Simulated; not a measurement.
# Photoemission of Si(111) with Li on 25 % of the top atoms and H on the rest

Wanted: the XPS lines and the band structure of Si(111) with Li on 25 % of the top atoms and H on the rest.

Main program and level: unnamed code; DFT, PBE, plane-wave PAW, scalar-relativistic; PAW set soft_1.

### 1. Set-up

The cell holds 32 atoms: 1 Li, 7 H and 24 Si. Cell: a = 7.679 Å, b = 7.679 Å, c = 24.854 Å, α = 90.0°, β = 90.0°, γ = 60.0°. It derives from Si. How the cell was made: terminated face; group: Li; share of top atoms: 0.25; rest: H; oxygen in back bonds: 0; lower face: H. Regions: ad, 4 atoms (1 Li and 3 H); L1, 4 atoms (4 Si); L2, 4 atoms (4 Si); L3, 4 atoms (4 Si); mid, 4 atoms (4 Si); rest, 12 atoms (8 Si and 4 H). Vacuum lies along c.

### 2. Relaxation

The cut or typed positions aren't at rest, and spectra shift with geometry, so the relaxation comes first. 12 atoms are held to stand for the bulk. A dipole correction cancels the field between unlike faces.

Input file input.yaml:

```yaml
crystal:
  lattice:
    - [7.6791796437, 0.0, 0.0]
    - [3.8395898218, 6.6503646517, 0.0]
    - [0.0, 0.0, 24.8537769138]
  atoms:
    - { symbol: Li, position: [0.0, 0.0, 0.718352666] }
    - { symbol: H, position: [0.5, 0.0, 0.679324393] }
    - { symbol: H, position: [0.0, 0.5, 0.679324393] }
    - { symbol: H, position: [0.5, 0.5, 0.679324393] }
    - { symbol: Si, position: [0.0, 0.0, 0.624201986] }
    - { symbol: Si, position: [0.5, 0.0, 0.624201986] }
    - { symbol: Si, position: [0.0, 0.5, 0.624201986] }
    - { symbol: Si, position: [0.5, 0.5, 0.624201986] }
    - { symbol: Si, position: [0.833333333, 0.333333333, 0.592667423] }
    - { symbol: Si, position: [0.333333333, 0.333333333, 0.592667423] }
    - { symbol: Si, position: [0.833333333, 0.833333333, 0.592667423] }
    - { symbol: Si, position: [0.333333333, 0.833333333, 0.592667423] }
    - { symbol: Si, position: [0.833333333, 0.333333333, 0.498063735] }
    - { symbol: Si, position: [0.333333333, 0.333333333, 0.498063735] }
    - { symbol: Si, position: [0.833333333, 0.833333333, 0.498063735] }
    - { symbol: Si, position: [0.333333333, 0.833333333, 0.498063735] }
    - { symbol: Si, position: [0.166666667, 0.166666667, 0.466529172] }
    - { symbol: Si, position: [0.666666667, 0.166666667, 0.466529172] }
    - { symbol: Si, position: [0.166666667, 0.666666667, 0.466529172] }
    - { symbol: Si, position: [0.666666667, 0.666666667, 0.466529172] }
    - { symbol: Si, position: [0.166666667, 0.166666667, 0.371925483] }
    - { symbol: Si, position: [0.666666667, 0.166666667, 0.371925483] }
    - { symbol: Si, position: [0.166666667, 0.666666667, 0.371925483] }
    - { symbol: Si, position: [0.666666667, 0.666666667, 0.371925483] }
    - { symbol: Si, position: [0.0, 0.0, 0.34039092] }
    - { symbol: Si, position: [0.5, 0.0, 0.34039092] }
    - { symbol: Si, position: [0.0, 0.5, 0.34039092] }
    - { symbol: Si, position: [0.5, 0.5, 0.34039092] }
    - { symbol: H, position: [0.0, 0.0, 0.281647334] }
    - { symbol: H, position: [0.5, 0.0, 0.281647334] }
    - { symbol: H, position: [0.0, 0.5, 0.281647334] }
    - { symbol: H, position: [0.5, 0.5, 0.281647334] }
kpoints:
  mp_grid: { grid: [3, 3, 1] }
scf:
  occupations: { method: fermi_dirac, width: 0.02 }
  n_extra_bands: 23
hamiltonian:
  xc: pbe
  pseudopotentials: { kind: paw, paw: { folder: soft_1 } }
output:
  forces: true
  write_potential: true
  volumetric_format: []
efield:
  axis: 3
  dipole_correction: true
relax:
  f_tol: 0.03
  max_steps: 70
  constraints: [{ sites: [20, 21, 22, 23, 24, 25, 26, 27, 28, 29, 30, 31] }]
```

Run with:

```
$ dft run input.yaml --threads 4 --pin off --max-ram 11264MiB --backend cpu --events-out ev --progress --plain --runs-dir out
```

Numbers of over 12 decimals in the logs are rounded to 6 here.

Log:

```text
scf.n_extra_bands = 23 over 53 filled bands (N_el = 106.0): the run solves 76 bands
Engine: dft, aarch64-unknown-linux-gnu
Pseudopotentials: kind: paw
Pseudopotential: Li, paw, valence charge 3, recommended cutoff 420 eV (normal), soft_1/Li.paw
Pseudopotential: H, paw, valence charge 1, recommended cutoff 420 eV (normal), soft_1/H.paw
Pseudopotential: Si, paw, valence charge 4, recommended cutoff 420 eV (normal), soft_1/Si.paw
Functional definition: PBE
  parameter kappa = 0.804
  parameter beta = 0.066725
  exchange = pbe_x(kappa = kappa, mu = beta*pi^2/3)
  correlation = pbe_c(beta = beta)
Crystal: 32 atoms, lattice volume = 1269.266 Å³
Basis set: ecut = 420 eV, 24761 PW (Γ), exchange–correlation on 108×108×360 points (8 copies of the dense FFT grid, shifted against one another)
Bands: 76, of which v1, the nominal top of the filled ones, is band 53 counted from 1 (52 counted from 0)
Symmetry: 6 space group operations
Space group: P3m1 (ITA 156), of the structure as read, at distance tolerance 1.1e-4 Å
k-points: 3 of 9 (time reversal used)
Non-local potential: Li, projectors of the file, l = 0: 3, l = 1: 2, l = 2: 1
Non-local potential: H, projectors of the file, l = 0: 2, l = 1: 1
Non-local potential: Si, projectors of the file, l = 0: 2, l = 1: 2, l = 2: 1
PAW form: soft (Blöchl's): semilocal exchange-correlation on the pseudo side does not see the compensation charge
PAW one-centre angular grid: Li, 110 points (default); XC on 96 Gauss nodes
PAW one-centre angular grid: H, 110 points (default); XC on 64 Gauss nodes
PAW one-centre angular grid: Si, 110 points (default); XC on 64 Gauss nodes
Initial density: superposition of atomic densities (neutral atoms: chi_scale 0, normalization atom)
Initial wavefunctions: pseudopotential atomic-orbital guess
Functional: x = pbe(κ = 0.804, μ = 0.219515), c = pbe(β = 0.066725)
SCF iter   1: F=—  HF=-15579.249123 eV  |F-HF|=—  |Δ(HF+E_count)|=         —  Δρ=3.90e-2  dr2=1.96e1  ethr=3.10e-3  p=0.000 e·Å  D=8.42e-7 V/Å  ΔV_dip=-0.00 eV  dr2_dipole=3.47e-1  V_vac-E_F(+/−)=6.33/6.33 eV  ⟨swp⟩=10.0  Hψ=1575  notcnv=0  defer=7
efield: sawtooth ramp at fractional position 0.9500 (placed from the atoms, in the widest stretch of the axis that holds none; the zero of the levels goes with the place), width 0.1000; the density the first Hamiltonian is built on has a dipole p = 0.000 e·Å; the dipole correction subtracts the counter field D = 8.42e-7 V/Å, which shifts the + side's vacuum level by -0.00 eV against the − side's; the planar-averaged density in the ramp window peaks in size at 1.1e-5 e/Å³
preconditioner: auto → Resta (q_TF=auto, 1.804 Å⁻¹)  ε∞=2.7  [insulator: Δε(μ)=1.432 eV  Ē_g=8.161 eV  σ=0.020 eV  W_gap=1.00  n_scr=134 (ndim 8)  ℏωp=10.6 eV  f_vac=0.471  D(μ)=0.00/eV (n_scr^D=0)  ε∞_Penn≈2.7  vacuum switching on, ρ_ref=4.8e-3 e/Å³]
SCF iter   2: F=—  HF=-15574.323546 eV  |F-HF|=—  |Δ(HF+E_count)|=    4.93e0  Δρ=1.92e-2  dr2=5.38e0  ethr=3.10e-3  p=0.625 e·Å  D=8.91e-2 V/Å  ΔV_dip=-2.22 eV  dr2_dipole=1.05e-2  V_vac-E_F(+/−)=3.62/5.84 eV  ⟨swp⟩=4.7  Hψ=461  notcnv=0  defer=48
SCF iter   3: F=—  HF=-15573.200974 eV  |F-HF|=—  |Δ(HF+E_count)|=    1.12e0  Δρ=4.02e-3  dr2=2.51e0  ethr=3.10e-3  p=0.439 e·Å  D=6.26e-2 V/Å  ΔV_dip=-1.56 eV  dr2_dipole=1.24e0  V_vac-E_F(+/−)=2.00/3.55 eV  ⟨swp⟩=6.3  Hψ=664  notcnv=0  defer=47
SCF iter   4: F=—  HF=-15572.841585 eV  |F-HF|=—  |Δ(HF+E_count)|=   3.59e-1  Δρ=2.07e-3  dr2=9.73e-2  ethr=2.36e-3  p=0.931 e·Å  D=1.33e-1 V/Å  ΔV_dip=-3.30 eV  dr2_dipole=4.54e-2  V_vac-E_F(+/−)=1.30/4.59 eV  ⟨swp⟩=7.7  Hψ=483  notcnv=0  defer=45
SCF iter   5: F=—  HF=-15572.871521 eV  |F-HF|=—  |Δ(HF+E_count)|=   2.99e-2  Δρ=6.19e-4  dr2=2.59e-2  ethr=9.18e-5  p=0.771 e·Å  D=1.10e-1 V/Å  ΔV_dip=-2.73 eV  dr2_dipole=5.31e-4  V_vac-E_F(+/−)=1.59/4.32 eV  ⟨swp⟩=7.7  Hψ=492  notcnv=0  defer=49
SCF iter   6: F=—  HF=-15572.871987 eV  |F-HF|=—  |Δ(HF+E_count)|=   4.65e-4  Δρ=2.89e-4  dr2=2.64e-3  ethr=2.45e-5  p=0.771 e·Å  D=1.10e-1 V/Å  ΔV_dip=-2.73 eV  dr2_dipole=2.74e-4  V_vac-E_F(+/−)=1.52/4.26 eV  ⟨swp⟩=7.3  Hψ=351  notcnv=0  defer=49
SCF iter   7: F=—  HF=-15572.872086 eV  |F-HF|=—  |Δ(HF+E_count)|=   9.94e-5  Δρ=1.13e-4  dr2=3.62e-4  ethr=2.49e-6  p=0.779 e·Å  D=1.11e-1 V/Å  ΔV_dip=-2.76 eV  dr2_dipole=3.23e-5  V_vac-E_F(+/−)=1.50/4.26 eV  ⟨swp⟩=2.3  Hψ=336  notcnv=0  defer=48
SCF iter   8: F=—  HF=-15572.872251 eV  |F-HF|=—  |Δ(HF+E_count)|=   1.65e-4  Δρ=2.53e-5  dr2=1.84e-5  ethr=3.41e-7  p=0.783 e·Å  D=1.12e-1 V/Å  ΔV_dip=-2.77 eV  dr2_dipole=2.34e-7  V_vac-E_F(+/−)=1.48/4.26 eV  ⟨swp⟩=2.0  Hψ=333  notcnv=0  defer=48
SCF iter   9: F=-15572.872257 eV  HF=-15572.872257 eV  |F-HF|=2.26e-7  |Δ(HF+E_count)|=   6.10e-6  Δρ=6.37e-6  dr2=1.42e-6  ethr=1.74e-8  p=0.783 e·Å  D=1.12e-1 V/Å  ΔV_dip=-2.77 eV  dr2_dipole=1.85e-7  V_vac-E_F(+/−)=1.48/4.26 eV  ⟨swp⟩=14.7  Hψ=2137  notcnv=0
SCF 1 converged in 9 iterations: F = -15572.872257 eV  dr2 = 1.42e-6
  greatest PAW one-centre occupation: 1.000 electrons in one spin orbital (limit 2), on the Li atom at site 0 (counted from 0), in its partial waves of l = 0
relax step   1: F+E_penalty+E_count = -15572.87225707 eV  Δ(F+E_penalty+E_count) = +0.000e0 eV  max|allowed force component| = 3.135e0 eV/Å  Δτ_max = 0.0000 Å  (9 SCF iters, dr2 threshold 2.25e-5 eV, accepted)
Initial density: handed on by an earlier stage of this run
Initial wavefunctions: those handed on with the density
iter 1 solved again at ethr=1.37e-4 eV; its pass at ethr=3.10e-3 eV (dr2=1.46e-1 eV) is discarded
SCF iter   1: F=—  HF=-15573.443634 eV  |F-HF|=—  |Δ(HF+E_count)|=         —  Δρ=3.33e-3  dr2=1.29e-1  ethr=1.37e-4  p=0.783 e·Å  D=1.12e-1 V/Å  ΔV_dip=-2.77 eV  dr2_dipole=2.44e-3  V_vac-E_F(+/−)=1.64/4.41 eV  ⟨swp⟩=5.7  Hψ=1054  notcnv=0  defer=48
efield: sawtooth ramp at fractional position 0.9539 (placed anew in the vacuum of the place that an earlier solve handed on: the zero of the levels moves with the ramp), width 0.1000; the density the first Hamiltonian is built on has a dipole p = 0.783 e·Å; the dipole correction subtracts the counter field D = 1.12e-1 V/Å, which shifts the + side's vacuum level by -2.77 eV against the − side's; the planar-averaged density in the ramp window peaks in size at 7.5e-6 e/Å³
preconditioner: auto → Resta (q_TF=auto, 1.804 Å⁻¹)  ε∞=2.9  [insulator: Δε(μ)=0.563 eV  Ē_g=7.640 eV  σ=0.020 eV  W_gap=1.00  n_scr=134 (ndim 8)  ℏωp=10.6 eV  f_vac=0.508  D(μ)=0.00/eV (n_scr^D=0)  ε∞_Penn≈2.9  vacuum switching on, ρ_ref=4.2e-3 e/Å³]
[...]
preconditioner: auto → Resta (q_TF=auto, 1.804 Å⁻¹)  ε∞=2.9  [insulator: Δε(μ)=0.853 eV  Ē_g=7.623 eV  σ=0.020 eV  W_gap=1.00  n_scr=134 (ndim 8)  ℏωp=10.6 eV  f_vac=0.508  D(μ)=0.00/eV (n_scr^D=0)  ε∞_Penn≈2.9  vacuum switching on, ρ_ref=4.2e-3 e/Å³]
SCF iter   2: F=—  HF=-15573.562465 eV  |F-HF|=—  |Δ(HF+E_count)|=   1.66e-4  Δρ=1.96e-6  dr2=1.62e-7  ethr=6.93e-10  p=0.803 e·Å  D=1.14e-1 V/Å  ΔV_dip=-2.85 eV  dr2_dipole=6.24e-8  V_vac-E_F(+/−)=1.42/4.26 eV  ⟨swp⟩=2.0  Hψ=340  notcnv=0  defer=47
SCF iter   3: F=-15573.562465 eV  HF=-15573.562465 eV  |F-HF|=3.52e-8  |Δ(HF+E_count)|=   1.98e-8  Δρ=1.23e-6  dr2=9.54e-8  ethr=9.43e-11  p=0.803 e·Å  D=1.15e-1 V/Å  ΔV_dip=-2.85 eV  dr2_dipole=1.44e-8  V_vac-E_F(+/−)=1.42/4.26 eV  ⟨swp⟩=11.0  Hψ=1515  notcnv=0
SCF 5 converged in 3 iterations: F = -15573.562465 eV  dr2 = 9.54e-8
relax step   5: F+E_penalty+E_count = -15573.56246454 eV  Δ(F+E_penalty+E_count) = -3.376e-7 eV  max|allowed force component| = 1.437e-2 eV/Å  Δτ_max = 0.0000 Å  (3 SCF iters, accepted)
NSCF: frozen V_eff on 3 k-points
the band table was solved once a step of the walk had ended and its energy, with any forces and stress, was formed, with the checks that follow a solve (1966 applications of the Hamiltonian). They found nothing against the state; the energy, forces and stress were not computed again (output.eigenvalues in the input reference)
WARN: The output density's exchange-correlation potential varies sharply where the density is thin. Do not read a vacuum level from v_tot or v_xc, or from such a field of the output density. On a cell that repeats whose density bears no net charge and no dipole along the vacuum's axis use v_es (v_loc + v_h of the components); under efield.dipole_correction with no amplitude use v_es + v_field, which holds any externa [...]
SCF converged after 3 iterations
Free energy (F): -15573.562465 eV
Harris-Foulkes:  -15573.562465 eV  (|F-HF|=3.52e-8)
Internal energy: -15573.562465 eV  (E = F + TS)
E sigma→0 (E₀):  -15573.562465 eV
Fermi energy:    0.807822 eV
Dipole field:    D = 0.114451 V/Å  (p = 0.802808 e·Å, saw-weighted, corrected)
Work function:   Φ+ = 1.4171 eV   Φ− = 4.2617 eV
Levels:          The Fermi level and band energies are counted from a zero that moves with the ramp; work functions are not
--- Per-component energies (eV) ---
  E_band       = -565.517146
  E_kinetic    = 1082.382379
  E_local      = -28787.036965  (includes V_loc(G=0)·N_el)
  E_nonlocal   = 531.871118
  E_hartree    = 13947.817647
  E_xc         = -1421.714514
  E_vxc        = -1231.510549  (∫ρ·V_xc dr)
  E_paw        = -12306.889610  (= ΣΔE_a)
  E_vpaw       = -61.711781  (= ΣTr[D̂ρ^β])
  E_aug_tail   = -0.005810  (compensation charges beyond the density's cutoff)
  E_efield     = 0.045941  (sawtooth field / dipole correction)
  E_vefield    = 4.870638  (∫n·V_field dr)
  E_ewald      = 11379.967350
  E_smearing   = -0.000000  (= −TS)
  E_closure    = -0.000000  (closes the sum)
  Σ components = -15573.562465   (vs F -15573.562465, Δ=0.00e0)
--- Forces (eV/Å), atoms counted from 1 ---
  atom   1  Li    -0.00000000    -0.00000000    -0.00261400
  atom   2  H     -0.00000000     0.00187869     0.00129856
  atom   3  H      0.00162699    -0.00093934     0.00129856
  atom   4  H     -0.00162699    -0.00093934     0.00129856
  atom   5  Si    -0.00000000    -0.00000000     0.00541587
  atom   6  Si     0.00000000    -0.00255764     0.01065537
  atom   7  Si    -0.00221498     0.00127882     0.01065537
  atom   8  Si     0.00221498     0.00127882     0.01065537
  atom   9  Si    -0.00000000     0.00846618    -0.01034012
  atom  10  Si     0.00000000     0.00000000     0.01437391
  atom  11  Si    -0.00733192    -0.00423309    -0.01034012
  atom  12  Si     0.00733192    -0.00423309    -0.01034012
  atom  13  Si     0.00000000    -0.01005734    -0.00146577
  atom  14  Si    -0.00000000    -0.00000000    -0.00319113
  atom  15  Si     0.00870991     0.00502867    -0.00146577
  atom  16  Si    -0.00870991     0.00502867    -0.00146577
  atom  17  Si    -0.00031901    -0.00018418    -0.00510157
  atom  18  Si     0.00031901    -0.00018418    -0.00510157
  atom  19  Si    -0.00000000     0.00036836    -0.00510157
  atom  20  Si     0.00000000     0.00000000     0.01056604
  atom  21  Si     0.01117689     0.00645298    -0.06723179
  atom  22  Si    -0.01117689     0.00645298    -0.06723179
  atom  23  Si     0.00000000    -0.01290596    -0.06723179
  atom  24  Si    -0.00000000    -0.00000000    -0.10493084
  atom  25  Si     0.00000000     0.00000000     0.85719753
  atom  26  Si     0.00000000    -0.00015022     0.84593786
  atom  27  Si    -0.00013010     0.00007511     0.84593786
  atom  28  Si     0.00013010     0.00007511     0.84593786
  atom  29  H     -0.00000000    -0.00000000    -0.77281376
  atom  30  H     -0.00000000     0.00196047    -0.77499817
  atom  31  H      0.00169782    -0.00098023    -0.77499817
  atom  32  H     -0.00169782    -0.00098023    -0.77499817
  max |Σ_I F_I| component: 2.67e-4 eV/Å
--- Band table (eV) ---
  k-point 0: bands = [... 49 lower, -0.0730, -0.0730, 0.3748, 0.3748, 1.2270, 1.4749, 1.4749, 1.5379, ... 19 higher]
  k-point 1: bands = [... 49 lower, -0.6684, -0.5735, -0.3603, -0.0266, 1.3969, 1.6238, 2.1308, 2.1433, ... 19 higher]
  k-point 2: bands = [... 49 lower, -1.3495, -0.8292, -0.8044, -0.2423, 1.5462, 2.3238, 2.4126, 2.7916, ... 19 higher]
--- Relaxed structure (5 steps of the walk, 5 accepted, 0 SCFs on fresh bases) ---
  F+E_penalty+E_count = -15573.56246454 eV   max|allowed force component| = 1.437e-2 eV/Å
  atoms:
    - { symbol: Li, position: [0, 2.2743693051554408e-18, 0.727847] }
    - { symbol: H, position: [0.500816, -0.00163291, 0.685196] }
    - { symbol: H, position: [-0.00163291, 0.500816, 0.685196] }
    - { symbol: H, position: [0.500816, 0.500816, 0.685196] }
    - { symbol: Si, position: [0, 1.481933163353248e-18, 0.630388] }
    - { symbol: Si, position: [0.501216, -0.00243127, 0.623994] }
    - { symbol: Si, position: [-0.00243127, 0.501216, 0.623994] }
    - { symbol: Si, position: [0.501216, 0.501216, 0.623994] }
    - { symbol: Si, position: [0.836642, 0.326716, 0.594093] }
    - { symbol: Si, position: [0.333333, 0.333333, 0.594368] }
    - { symbol: Si, position: [0.836642, 0.836642, 0.594093] }
    - { symbol: Si, position: [0.326716, 0.836642, 0.594093] }
    - { symbol: Si, position: [0.833041, 0.333917, 0.499045] }
    - { symbol: Si, position: [0.333333, 0.333333, 0.499065] }
    - { symbol: Si, position: [0.833041, 0.833041, 0.499045] }
    - { symbol: Si, position: [0.333917, 0.833041, 0.499045] }
    - { symbol: Si, position: [0.166512, 0.166512, 0.466976] }
    - { symbol: Si, position: [0.666975, 0.166512, 0.466976] }
    - { symbol: Si, position: [0.166512, 0.666975, 0.466976] }
    - { symbol: Si, position: [0.666667, 0.666667, 0.466767] }
    - { symbol: Si, position: [0.166667, 0.166667, 0.371925483] }
    - { symbol: Si, position: [0.666667, 0.166667, 0.371925483] }
    - { symbol: Si, position: [0.166667, 0.666667, 0.371925483] }
    - { symbol: Si, position: [0.666667, 0.666667, 0.371925483] }
    - { symbol: Si, position: [0.0, 0.0, 0.34039092] }
    - { symbol: Si, position: [0.500000, 0.0, 0.34039092] }
    - { symbol: Si, position: [2.7755575615628914e-17, 0.500000, 0.34039092] }
    - { symbol: Si, position: [0.5, 0.500000, 0.34039092] }
    - { symbol: H, position: [0.0, 0.0, 0.281647334] }
    - { symbol: H, position: [0.500000, 0.0, 0.281647334] }
    - { symbol: H, position: [2.7755575615628914e-17, 0.500000, 0.281647334] }
    - { symbol: H, position: [0.5, 0.500000, 0.281647334] }
```

The job ended after 33 s (4 threads of Arm Neoverse V2, shared host; peak memory 1.7 GiB; 2 min of CPU time).

Step by step:

```tsv
step	energy less that of the first step (eV)	largest force component (eV/Å)
1	0.0000	3.1347
2	-0.5594	1.2279
3	-0.6873	0.1640
4	-0.6902	0.0143
5	-0.6902	0.0144
```

Forces are held to the 6 operations that the run works with; a distortion that breaks them can't arise in this run.

The atoms that moved most (Å):

```tsv
atom	dx	dy	dz	length
Li1	0.000	0.000	0.236	0.236
Si5	0.000	0.000	0.154	0.154
H2	0.000	-0.011	0.146	0.146
H3	-0.009	0.005	0.146	0.146
H4	0.009	0.005	0.146	0.146
Si11	0.038	0.022	0.035	0.056
Si12	-0.038	0.022	0.035	0.056
Si9	0.000	-0.044	0.035	0.056
```

The relaxed structure:

```cif
data_structure
_symmetry_space_group_name_H-M 'P 1'
_symmetry_Int_Tables_number 1
_cell_length_a 7.6792
_cell_length_b 7.6792
_cell_length_c 24.8538
_cell_angle_alpha 90.000
_cell_angle_beta 90.000
_cell_angle_gamma 60.000
_cell_volume 1269.27
loop_
_atom_site_label
_atom_site_type_symbol
_atom_site_fract_x
_atom_site_fract_y
_atom_site_fract_z
_atom_site_occupancy
Li1 Li 0.00000 0.00000 0.72785 1
H2 H 0.50082 0.99837 0.68520 1
H3 H 0.99837 0.50082 0.68520 1
H4 H 0.50082 0.50082 0.68520 1
Si5 Si 0.00000 0.00000 0.63039 1
Si6 Si 0.50122 0.99757 0.62399 1
Si7 Si 0.99757 0.50122 0.62399 1
Si8 Si 0.50122 0.50122 0.62399 1
Si9 Si 0.83664 0.32672 0.59409 1
Si10 Si 0.33333 0.33333 0.59437 1
Si11 Si 0.83664 0.83664 0.59409 1
Si12 Si 0.32672 0.83664 0.59409 1
Si13 Si 0.83304 0.33392 0.49905 1
Si14 Si 0.33333 0.33333 0.49907 1
Si15 Si 0.83304 0.83304 0.49905 1
Si16 Si 0.33392 0.83304 0.49905 1
Si17 Si 0.16651 0.16651 0.46698 1
Si18 Si 0.66698 0.16651 0.46698 1
Si19 Si 0.16651 0.66698 0.46698 1
Si20 Si 0.66667 0.66667 0.46677 1
Si21 Si 0.16667 0.16667 0.37193 1
Si22 Si 0.66667 0.16667 0.37193 1
Si23 Si 0.16667 0.66667 0.37193 1
Si24 Si 0.66667 0.66667 0.37193 1
Si25 Si 0.00000 0.00000 0.34039 1
Si26 Si 0.50000 0.00000 0.34039 1
Si27 Si 0.00000 0.50000 0.34039 1
Si28 Si 0.50000 0.50000 0.34039 1
H29 H 0.00000 0.00000 0.28165 1
H30 H 0.50000 0.00000 0.28165 1
H31 H 0.00000 0.50000 0.28165 1
H32 H 0.50000 0.50000 0.28165 1
```

This step gave:

| Item | Value |
| --- | --- |
| free energy | -15573.5625 eV |
| Fermi energy | 0.8078 eV |
| symmetry operations | 6 |
| gap on the k-mesh | 0.8523 eV |
| ionisation potential, upper face | 1.849 eV |
| upper vacuum level less the lowest empty level (Kohn–Sham affinity) | 0.9972 eV |
| ionisation potential, lower face | 4.696 eV |

The relaxation ends 22 meV an atom lower, with a largest force component of 0.014 eV/Å on the free atoms.

[end of part 1 of 4]

[Logs are printed without paths, hosts, clocks, repeated set-up lines and the standing remarks that a program may print on its own settings, such as how far it seeks lower states.]

[Hosts, paths, dates, database ids (printed as entryN), source tags and the programs' standing remarks are cut or masked in the printed files.]

[Maps of the electrostatic potential energy from the program leave out the sawtooth potential of an applied field or a dipole correction, so their vacuum need not be flat; work functions include it.]
